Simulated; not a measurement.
Rb2S in the antifluorite structure, relaxed with r2SCAN. The symmetry is Fm-3m (No. 225, cubic); conventional cell a = 7.769 Å, 39.08 Å³ an atom. S is surrounded by 8 Rb at 3.36 Å; Rb is surrounded by 4 S at 3.36 Å.

```cif
data_structure
_symmetry_space_group_name_H-M 'P 1'
_symmetry_Int_Tables_number 1
_cell_length_a 5.4935
_cell_length_b 5.4935
_cell_length_c 5.4935
_cell_angle_alpha 60.000
_cell_angle_beta 60.000
_cell_angle_gamma 60.000
_cell_volume 117.23
loop_
_atom_site_label
_atom_site_type_symbol
_atom_site_fract_x
_atom_site_fract_y
_atom_site_fract_z
_atom_site_occupancy
S1 S 0.00000 0.00000 0.00000 1
Rb1 Rb 0.25000 0.25000 0.25000 1
Rb2 Rb 0.75000 0.75000 0.75000 1
```

3 runs of a PAW code on this cell differ in the functional (and in the settings that go with it). Levels are in eV from each run's valence top; v1 is the last filled band, c1 the first empty one.

Run A, mean stress -0.1 GPa (compression positive):
```
point     v2     v1    c1    c2
    Γ  -0.38  -0.38  2.91  5.81
    X   0.00   0.00  3.98  5.97
    U  -0.16  -0.05  4.12  6.10
    L  -0.17  -0.17  4.89  5.91
    W  -0.37  -0.01  4.12  6.30
```

Run B, mean stress 0.0 GPa (compression positive):
```
point     v2     v1    c1    c2
    Γ  -0.38  -0.38  4.04  7.00
    X   0.00   0.00  5.27  7.05
    U  -0.17  -0.05  5.42  7.19
    L  -0.17  -0.17  6.23  6.96
    W  -0.39  -0.01  5.42  7.42
```

Run C, mean stress +0.4 GPa (compression positive):
```
point     v2     v1    c1    c2
    Γ  -0.37  -0.37  2.02  4.70
    X   0.00   0.00  3.24  4.76
    U  -0.17  -0.05  3.38  4.91
    L  -0.16  -0.16  4.12  4.74
    W  -0.38  -0.01  3.38  5.11
```

Task: Match the runs to PBE, r2SCANh, DDH-PBE0.

Result: A is r2SCANh, B is DDH-PBE0, C is PBE. In order of the gap: PBE 2.02, r2SCANh 2.91, DDH-PBE0 4.04 eV.

The values are computed, spin-unpolarised, and not measurements.

The program warns that its thresholds are loose for a hybrid's stress.

The meshes of the hybrids are coarse, so their gaps aren't converged to the digits shown.

Cost: 6 timed runs behind this (inputs of 3 atoms) took 2.6 to 65 s of wall time each (median 21 s), on 2 threads of Intel Xeon Platinum 8375C (Ice Lake). Among them: PBE band structure, 2.6 s; PBE relaxation, 5.7 s; r2SCAN relaxation, 14 s; r2SCANh single point, 65 s. Launch command: `dft run input.yaml --threads 2 --pin off --max-ram 2211MiB --backend cpu --events-out ev --progress --plain --runs-dir out`. The times give a sense of scale, and aren't a controlled comparison. The hosts were shared, and the program was a development build.
